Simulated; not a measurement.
Structure: an ordered 8-atom cell of Y3InN4 on the wurtzite lattice (Imm2) (no longer in that coordination), at its r2SCAN minimum. Space group Imm2 (No. 44), orthorhombic; conventional cell a = 3.930 Å, b = 9.818 Å, c = 6.874 Å, 16.58 Å³ an atom. In has 5 N at 2.18–2.54 Å; Y has 5 N at 2.28–2.50 Å; N has 4 Y at 2.28–2.37 Å and 1 In at 2.54 Å; N has 1 In at 2.18 Å and 4 Y at 2.28–2.50 Å; Y has 5 N at 2.28–2.38 Å; N has 2 In at 2.28 Å and 3 Y at 2.38–2.41 Å.

```
In Y N
1.0
     5.94726   -1.96507   -0.73635
     5.94726    1.96507   -0.73635
    -3.22056    0.00000    6.07276
In Y N
1 3 4
Direct
  0.03125 0.03125 0.37151
  0.28626 0.28626 0.95317
  0.53125 0.53125 0.85820
  0.77624 0.77624 0.44316
  0.77268 0.77268 0.10660
  0.03125 0.03125 0.68918
  0.28981 0.28981 0.62373
  0.53125 0.53125 0.20446
```

4 runs of the program on this cell differ in the functional (and in the settings that go with it). Levels are in eV from each run's valence top; v1 is the last filled band, c1 the first empty one.

Run A, mean stress -1.3 GPa (compression positive):
```tsv
point	v4	v3	v2	v1	c1	c2
Γ	-1.56	-1.17	-1.00	0.00	1.81	4.67
X	-1.76	-1.43	-0.95	-0.64	2.90	4.27
F₀	-1.42	-1.09	-0.83	-0.43	2.92	3.51
```

Run B, mean stress 0.0 GPa (compression positive):
```tsv
point	v4	v3	v2	v1	c1	c2
Γ	-1.46	-1.12	-0.90	0.00	1.21	3.97
X	-1.60	-1.33	-0.81	-0.59	2.21	3.53
F₀	-1.29	-1.08	-0.69	-0.38	2.27	2.83
```

Run C, mean stress +1.6 GPa (compression positive):
```tsv
point	v4	v3	v2	v1	c1	c2
Γ	-1.43	-1.11	-0.91	0.00	0.85	3.55
X	-1.57	-1.34	-0.80	-0.59	1.85	3.06
F₀	-1.28	-1.09	-0.68	-0.38	1.87	2.45
```

Run D, mean stress -1.3 GPa (compression positive):
```tsv
point	v4	v3	v2	v1	c1	c2
Γ	-1.59	-1.20	-1.04	0.00	2.46	5.37
X	-1.80	-1.47	-0.99	-0.66	3.59	4.99
F₀	-1.47	-1.13	-0.87	-0.45	3.61	4.21
```

Problem. Match the runs to PBE, r2SCAN, HSE06, PBE0.

Solution. A is HSE06, B is r2SCAN, C is PBE, D is PBE0. In order of the gap: PBE 0.85, r2SCAN 1.21, HSE06 1.81, PBE0 2.46 eV. The stress vanishes for r2SCAN, which relaxed the cell.

Simulation only: spin-unpolarised, and no claim that this is the phase found in nature.

Spin-orbit coupling is left out, which matters wherever the heavy atoms make up the band edges.

The program warns that its thresholds are loose for a hybrid's stress.

The meshes of the hybrids are coarse, so their gaps aren't converged to the digits shown.

Wall times with 8 atoms in the input: PBE band structure, 16 s; r2SCAN single point, 30 s; PBE relaxation, 94 s; r2SCAN relaxation, 1.9 min; HSE06 single point, 2.2 min; PBE0 single point, 2.3 min. They ran on 4 threads of Arm Neoverse V2. Launch command: `dft run input.yaml --threads 4 --pin off --max-ram 6451MiB --backend cpu --events-out ev --progress --plain --runs-dir out`. This isn't a like-for-like benchmark. The hosts were shared with other jobs. The program was a development build.
